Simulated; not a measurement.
Put Ga₃B₂As in C2/m (No. 12): Ga on 4f and 2b; B on 4i; As on 2a.

Level of theory: DFT PBE, scalar-relativistic, plane waves, PAW. Cutoff 420 eV, Γ-centred mesh, Gaussian smearing, no spin polarisation.

Energies over the elements count from the elements' standard structures at the same level, with no fitted energy shifts.

Question: Predict the relaxed structure.

Answer:

Space group C2/m (No. 12). a = 5.768 Å, b = 7.884 Å, c = 5.243 Å, α = 90.00°, β = 120.20°, γ = 90.00°
```
atom  site  symmetry       x       y       z
  Ga    4f        -1  0.2500  0.2500  0.5000
  Ga    2b       2/m  0.5000  0.0000  0.0000
   B    4i         m  0.6188  0.0000  0.4504
  As    2a       2/m  0.0000  0.0000  0.0000
```

Ga on a site of symmetry -1 is surrounded by 2 B at 2.08 Å, 4 Ga at 2.88–3.01 Å, 2 B at 3.01 Å and 2 As at 3.01 Å; Ga on a site of symmetry 2/m is surrounded by 2 B at 2.10 Å and 2 As at 2.88 Å; around B lie 1 B at 1.69 Å, 3 Ga at 2.08–2.10 Å, 1 As at 2.60 Å, 2 Ga at 3.01 Å and 1 As at 3.14 Å; As is surrounded by 2 B at 2.60 Å, 6 Ga at 2.88–3.01 Å and 2 B at 3.14 Å. Another local minimum with the same sites may exist.

Question: Where does its energy lie, and is it a metal?

Answer: The energy over the elements is +0.48 eV/atom. The gap on the 8×8×8 mesh of the 6-atom cell is 0 eV (a metal). A positive value: parting into the elements would lower its energy.

The last run used Gaussian smearing of 0.10 eV. The reference form of As is held partly by dispersion forces, which this level lacks. A structure relaxed within its symmetry needn't be a true minimum. Another cell of the same search, in P3m1, lies 224 meV/atom lower, so this cell isn't the stable form at this level.

Cost: 3 of the runs behind this (PBE cell relaxation; inputs of 6 atoms) took 55 s to 5.4 min of wall time each, on one thread of Intel Xeon Platinum 8259CL (Skylake/Cascade Lake). Launch command: `dft run input.yaml --threads 1 --pin off --max-ram 2560MiB --backend cpu --events-out ev --progress --plain --runs-dir out`. The hosts were shared, and the program was a development build.
